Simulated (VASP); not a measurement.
# Rh, self-consistent run: which settings are enough?

Rh, Fm-3m (no. 225), 1 atom in the cell. TPSS; PAW potentials Rh_pv (PBE set). VASP 6.6.1.

Wanted: energy within 1 meV/atom.

What the run is for: comparing ways to reach the ground state.

POSCAR:
```
Rh
1.0
    0.0000000000      1.8978500000      1.8978500000
    1.8978500000      0.0000000000      1.8978500000
    1.8978500000      1.8978500000      0.0000000000
Rh
1
Direct
    0.0000000000      0.0000000000      0.0000000000
```

## Way to the ground state

| Way to the ground state | Energy less reference (meV/atom) | Time (s) |
|---|---|---|
| plain run (ALGO Normal) | 0.0 | 16 |
| PBE orbitals, then all bands at once (ALGO All, ISEARCH 1) (time of both runs) | 0.0 | 29 |
| PBE orbitals, then ALGO Normal (time of both runs) | 0.0 | 12 |
| ALGO Fast | 0.0 | 23 |
| all bands at once from scratch | 0.0 | 30 |
| PBE orbitals, then damped steps (TIME 0.2) (time of both runs) | 0.0 | 25 |
| PBE orbitals, then damped steps (TIME 0.5) (time of both runs) | 0.0 | 19 |
| linear mixing | 0.0 | 19 |
| slow linear mixing | 0.0 | 18 |
| more empty bands | 0.0 | 32 |
| kinetic-energy density not mixed (LMIXTAU F) | 0.0 | 14 |

Chosen: plain run (ALGO Normal); no other choice that stays within half of the tolerance saves 30 % of the time.

## The input

INCAR:
```
METAGGA = TPSS ; ISMEAR = 1
SIGMA = 0.1 ; LWAVE = F
LCHARG = F ; ISIF = 2
NELM = 100 ; ALGO = Normal
PREC = Accurate ; LASPH = T
LREAL = F ; EDIFF = 1E-6
GGA_COMPAT = F ; ENCUT = 440
LMIXTAU = T
```

KPOINTS:
```
k-points
0
Gamma
  12 12 12
```

Commands:
```
cat potpaw_PBE.64/Rh_pv/POTCAR > POTCAR
mpirun -np 1 vasp_std > vasp.out
```

The chosen input took VASP 6.6.1 16 s on 1 core (Intel Xeon 6975P-C (Granite Rapids)), a shared host.
